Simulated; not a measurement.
Trial structure of Ta3TiSi8, not yet relaxed:

```yaml
crystal:
  lattice:
    - [4.26241, -4.41291, 0.00000]
    - [4.26241, 4.41291, 0.00000]
    - [0.00000, 0.00000, 4.94720]
  atoms:
    - { symbol: Ti, position: [0.00000, 0.00000, 0.50000] }
    - { symbol: Ta, position: [0.50000, 0.50000, 0.00000] }
    - { symbol: Ta, position: [0.00000, 0.50000, 0.75000] }
    - { symbol: Ta, position: [0.50000, 0.00000, 0.25000] }
    - { symbol: Si, position: [0.33743, 0.33743, 0.50000] }
    - { symbol: Si, position: [0.83743, 0.83743, 0.00000] }
    - { symbol: Si, position: [0.66257, 0.66257, 0.50000] }
    - { symbol: Si, position: [0.16257, 0.16257, 0.00000] }
    - { symbol: Si, position: [0.83743, 0.33743, 0.25000] }
    - { symbol: Si, position: [0.33743, 0.83743, 0.75000] }
    - { symbol: Si, position: [0.16257, 0.66257, 0.25000] }
    - { symbol: Si, position: [0.66257, 0.16257, 0.75000] }
```

Level of theory: DFT PBE, scalar-relativistic, plane waves, PAW. Settings: cutoff 420 eV, Γ-centred mesh 4×4×4 on the computed 12-atom cell, Gaussian smearing of 0.10 eV; no spin polarisation.

The zero of energy is the elements' standard structures at the same level; no fitted shifts are applied.

Task: Estimate its pressure, forces and energy as it stands.

Result: The pressure is -9.5 GPa (the mean over three directions, positive in compression), the largest force is 0.67 eV/Å, and the energy is −0.44 eV/atom against the elements. The shortest distance is 2.61 Å.

Task: Is it a good guess?

Result: A good one: relaxing gains under 0.1 eV/atom (the start's value is from the coarse mesh, so the gain is rough) in 12 ionic steps and ends at −0.48 eV/atom on the finer mesh. The symmetry stays C222 (No. 21). The volume per atom shrinks by 6.1 %, from 15.5 to 14.6 Å³. The shortest distance goes from 2.61 Å (Si–Si) to 2.52 Å (Si–Si). Conventional cell: a = 8.388 Å, b = 8.681 Å, c = 4.799 Å. Around Ti lie 8 Si at 2.58–2.71 Å, 2 Si at 2.89 Å and 4 Ta at 3.25 Å; around Ta on a site of symmetry 222 lie 8 Si at 2.63–2.73 Å, 2 Si at 2.93 Å and 4 Ta at 3.24 Å; Si on a site of symmetry 2 is surrounded by 3 Si at 2.54–2.60 Å, 4 Ta at 2.61–2.73 Å, 1 Ti at 2.89 Å, 2 Si at 2.90 Å and 4 Si at 3.23–3.25 Å; 3 more sites not described.

The last run used a 6×6×8 mesh (in the run's order of axes) for its 12-atom cell and Gaussian smearing of 0.10 eV. Spin–orbit coupling, which can matter for Ta, is left out. The relaxation can't lower the symmetry of the start, and the grade says only how near the guess is to its own end. Symmetry constrained the relaxation, so the result can be a saddle point.

Wall time of the runs with 12 atoms in the input, where recorded: PBE single point (2 runs), 6 to 27 s each; PBE cell relaxation (2 runs), 49 s to 1.8 min each. They ran on 4 threads of Intel Xeon Platinum 8259CL (Skylake/Cascade Lake). Launch command: `dft run input.yaml --threads 4 --pin off --max-ram 8192MiB --backend cpu --events-out ev --progress --plain --runs-dir out`. The times give a sense of scale, and aren't a controlled comparison. The hosts were shared, so the times are rough. The program was a development build.
